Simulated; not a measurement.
SiP2 (P4/mmm)

The calculation used an electronic-structure code, DFT PBE, scalar-relativistic, plane waves, PAW.

Settings: cutoff 420 eV, Γ-centred mesh 18×18×6 on the computed 3-atom cell, Gaussian smearing of 0.10 eV; no spin polarisation.

The structure is relaxed at this level of theory with its symmetry kept, and needn't be the ground state of this composition.

```
Si P
1.0
     2.49074    0.00000    0.00000
     0.00000    2.49074    0.00000
     0.00000    0.00000    7.42160
Si P
1 2
Direct
  0.50000 0.50000 0.50000
  0.50000 0.50000 0.16563
  0.50000 0.50000 0.83437
```

* Space group: P4/mmm (No. 123)
* Volume per atom: 103.6 bohr³
* Formation energy from the elements' standard states (uncorrected): +0.171 eV/atom
* Kohn–Sham band gap: none (metal)
* Density of states at the Fermi level: 1.2 states/eV per cell
* Orbital (Löwdin) character within 0.5 eV of the Fermi level: P 3p 53 %, Si 3p 28 %, P 3s 9 %, unprojected 5 %
* Bader charge by site (e): Si (1 in the cell) 0.27, P (2 in the cell) -0.14

Another cell of SiP2 relaxed alike, in P4/mbm, lies 110 meV/atom lower, so this cell isn't the stable form at this level.

The cell was found from a structure generator's guess, not taken from experiment. Löwdin shares on free-atom orbitals overweight diffuse shells.

Wall-clock times, where recorded: PBE single point (3 atoms), 30 s; PBE cell relaxation (2 runs, 3 to 6 atoms), 55 to 75 s each. They ran on one thread of Arm Neoverse V2. The times give a sense of scale, and aren't a controlled comparison. The hosts were shared, so the times are rough. The program was a development build.
